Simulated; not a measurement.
PdS2:

```xyz
3
Lattice="3.5141 0.0000 0.0000 -1.7570 3.0433 0.0000 0.0000 0.0000 5.6689" Properties=species:S:1:pos:R:3 pbc="T T T"
Pd    0.0000    0.0000    0.0000
S     0.0000    2.0288    1.4286
S     1.7570    1.0144    4.2403
```

The cell comes from a database or a generator and needn't be the stable form of this composition.

Base run:

```yaml
Program: an electronic-structure code
Functional: r2SCAN
Potentials_or_basis: built-in PAW
Cutoff: "500 eV (not typed: the program's choice for these potentials)"
k_mesh: 6 × 6 × 4
Occupations: gaussian, width 0.05 eV
Spin: collinear spin, ferromagnetic start
Starting_moments: "[0.5, 0.0, 0.0] μB"
```

Its results: pressure -8.5 GPa; largest force 1.622 eV/Å.

Problem. The run is repeated on the same cell with these changes: moments at the start from [0.5, 0.0, 0.0] to [1.0, 0.0, 0.0]; fixed moment from none to 1 μB. What comes out?

Solution. Pressure -7.2 GPa; site moments Pd +0.26; S +0.28 μB; largest force 0.987 eV/Å.

Caveats: the magnetic or orbital state may not be the lowest; the PAW data sets come from PBE, with cores solved anew for the run's functional, which leaves a small shift of forces and pressure; forces of over 1 eV/Å show positions far from the minimum, so gaps and moduli don't describe the material at rest (some runs); the starting moments weren't kept (some runs); the total moment is fixed, so each spin has its own Fermi level (some runs); the thresholds are loose for stress (some runs).

Of two timed runs behind this (r2SCAN single point; inputs of 3 atoms), the shorter took 3.8 s of wall time and the longer 5.1 s, on 2 threads of Intel Xeon 6975P-C (Granite Rapids). Launch command: `dft run input.yaml --threads 2 --pin off --max-ram 5632MiB --backend cpu --events-out ev --progress --plain --runs-dir out`. The hosts were shared with other jobs. The program was a development build.
